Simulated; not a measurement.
Theory: DFT PBE, scalar-relativistic, plane waves, PAW. Several structures of Si3Cl2 were relaxed, and the powder pattern of one of them was computed from 10° to 70° in 2θ (λ = 1.5406 Å; lines under 1 % are left out).

Cu Kα1 powder pattern (kinematic, no thermal factors).
| 2θ (°) | relative intensity |
| --- | --- |
| 15.89 | 5 |
| 21.83 | 19 |
| 26.52 | 24 |
| 30.00 | 12 |
| 32.10 | 6 |
| 33.64 | 100 |
| 34.12 | 57 |
| 35.55 | 20 |
| 37.41 | 11 |
| 38.73 | 48 |
| 42.94 | 14 |
| 46.06 | 6 |
| 47.18 | 3 |
| 48.31 | 30 |
| 48.67 | 3 |
| 49.00 | 3 |
| 51.18 | 7 |
| 51.50 | 4 |
| 53.91 | 20 |
| 54.60 | 18 |
| 56.93 | 17 |
| 58.24 | 3 |
| 58.53 | 9 |
| 59.19 | 3 |
| 60.75 | 16 |
| 64.49 | 12 |
| 65.68 | 8 |
| 66.60 | 5 |
| 66.89 | 9 |
| 67.16 | 4 |
| 68.96 | 5 |
| 69.23 | 7 |

Question: Which structure gives it?
A.

```cif
data_structure
_symmetry_space_group_name_H-M 'R-3m:H'
_symmetry_Int_Tables_number 166
_cell_length_a 3.8599
_cell_length_b 3.8599
_cell_length_c 34.2735
_cell_angle_alpha 90.000
_cell_angle_beta 90.000
_cell_angle_gamma 120.000
_cell_volume 442.22
loop_
_atom_site_label
_atom_site_type_symbol
_atom_site_symmetry_multiplicity
_atom_site_Wyckoff_symbol
_atom_site_fract_x
_atom_site_fract_y
_atom_site_fract_z
_atom_site_occupancy
Si1 Si 3 a 0.00000 0.00000 0.00000 1
Si2 Si 6 c 0.00000 0.00000 0.17345 1
Cl1 Cl 6 c 0.33333 0.66667 0.04183 1
```

B.

```cif
data_structure
_symmetry_space_group_name_H-M 'P2_1/m'
_symmetry_Int_Tables_number 11
_cell_length_a 8.2447
_cell_length_b 3.7397
_cell_length_c 10.0669
_cell_angle_alpha 90.000
_cell_angle_beta 111.557
_cell_angle_gamma 90.000
_cell_volume 288.68
loop_
_atom_site_label
_atom_site_type_symbol
_atom_site_symmetry_multiplicity
_atom_site_Wyckoff_symbol
_atom_site_fract_x
_atom_site_fract_y
_atom_site_fract_z
_atom_site_occupancy
Si1 Si 2 e 0.90794 0.75000 0.78413 1
Si2 Si 2 e 0.06887 0.75000 0.37467 1
Si3 Si 2 e 0.83636 0.75000 0.46151 1
Cl1 Cl 2 e 0.57628 0.75000 0.32722 1
Cl2 Cl 2 e 0.16650 0.75000 0.93867 1
```

C.

```cif
data_structure
_symmetry_space_group_name_H-M 'P-42_1m'
_symmetry_Int_Tables_number 113
_cell_length_a 5.9527
_cell_length_b 5.9527
_cell_length_c 5.5726
_cell_angle_alpha 90.000
_cell_angle_beta 90.000
_cell_angle_gamma 90.000
_cell_volume 197.46
loop_
_atom_site_label
_atom_site_type_symbol
_atom_site_symmetry_multiplicity
_atom_site_Wyckoff_symbol
_atom_site_fract_x
_atom_site_fract_y
_atom_site_fract_z
_atom_site_occupancy
Si1 Si 2 a 0.50000 0.50000 0.00000 1
Si2 Si 4 e 0.14666 0.64666 0.81574 1
Cl1 Cl 4 e 0.18791 0.68791 0.43908 1
```

D.

```cif
data_structure
_symmetry_space_group_name_H-M 'P-3m1'
_symmetry_Int_Tables_number 164
_cell_length_a 3.8597
_cell_length_b 3.8597
_cell_length_c 11.9214
_cell_angle_alpha 90.000
_cell_angle_beta 90.000
_cell_angle_gamma 120.000
_cell_volume 153.80
loop_
_atom_site_label
_atom_site_type_symbol
_atom_site_symmetry_multiplicity
_atom_site_Wyckoff_symbol
_atom_site_fract_x
_atom_site_fract_y
_atom_site_fract_z
_atom_site_occupancy
Si1 Si 1 a 0.00000 0.00000 0.00000 1
Si2 Si 2 d 0.33333 0.66667 0.51945 1
Cl1 Cl 2 d 0.33333 0.66667 0.12027 1
```

Answer: C. Its strongest line, at 2θ = 33.64°, has d = λ/(2 sin θ) = 2.662 Å and is the (2 1 0) reflection of the conventional P-42_1m cell with a = 5.953 Å, c = 5.573 Å. The others have their strongest lines at 29.7° (A); 11.5° (B); 14.8° (D).

The cells needn't be stable.
